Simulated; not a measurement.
Theory: DFT PBE, scalar-relativistic, plane waves, PAW. Settings: cutoff 420 eV, Γ-centred meshes spaced at most about 0.3 Å⁻¹, and about 0.25 Å⁻¹ or finer for metals (2π included), Gaussian smearing. No spin polarisation.

Each guess is relaxed in cell and atoms at zero pressure, on a coarse mesh first where it starts far from rest and then on a converged one. The steps can't lower the symmetry of the start, but it can rise. Energies are static (0 K, no zero-point motion).

Two unrelaxed guesses for Zr2Cl:

A.

```xyz
6
Lattice="0.0000 4.3265 4.3265 4.3265 0.0000 4.3265 4.3265 4.3265 0.0000" Properties=species:S:1:pos:R:3 pbc="T T T"
Zr    1.0816    1.0816    1.0816
Zr    1.0816    3.2449    3.2449
Zr    3.2449    1.0816    3.2449
Zr    3.2449    3.2449    1.0816
Cl    4.3265    4.3265    4.3265
Cl    6.4898    6.4898    6.4898
```

B.

```xyz
6
Lattice="0.0000 4.1663 4.1663 4.1663 0.0000 4.1663 4.1663 4.1663 0.0000" Properties=species:S:1:pos:R:3 pbc="T T T"
Zr    1.0416    1.0416    1.0416
Zr    3.1247    3.1247    1.0416
Zr    3.1247    1.0416    3.1247
Zr    1.0416    3.1247    3.1247
Cl    0.0000    0.0000    0.0000
Cl    2.0831    2.0831    2.0831
```

Question: Where do they end, and which end is lower?

Answer: A ends lower, by 1.07 eV/atom. A: Fd-3m at 27.0 Å³/atom → Fd-3m at 24.4 Å³/atom; B: Fd-3m at 24.1 Å³/atom → Fd-3m (anti-beta-cristobalite type) at 54.1 Å³/atom. Counting Cl atoms around Zr (those within 1.25 times the shortest such distance or 1.15 times the sum of covalent radii, 1.27 where that leaves under three; the shortest distance is added where it exceeds 1.18 times the sum of covalent radii), the end of A has Zr 6 from 3.5 Å and the end of B has Zr 2. End of A. Conventional cell: a = 8.369 Å. Zr is surrounded by 6 Zr at 2.96 Å and 6 Cl at 3.47 Å; around Cl lie 12 Zr at 3.47 Å and 4 Cl at 3.62 Å. End of B. Conventional cell: a = 10.913 Å. Zr has 2 Cl at 2.36 Å and 6 Zr at 3.86 Å; Cl is surrounded by 4 Zr at 2.36 Å.

Ends held by symmetry can be saddle points. Neither end is the lowest form computed: that has space group R-3m (No. 166) and lies 1.33 eV/atom below the better end. Even the lowest of the cells shown lies +0.50 eV/atom against the elements. Some structure types and database cells were kept out of the candidates from the start, so a known form may be missing.
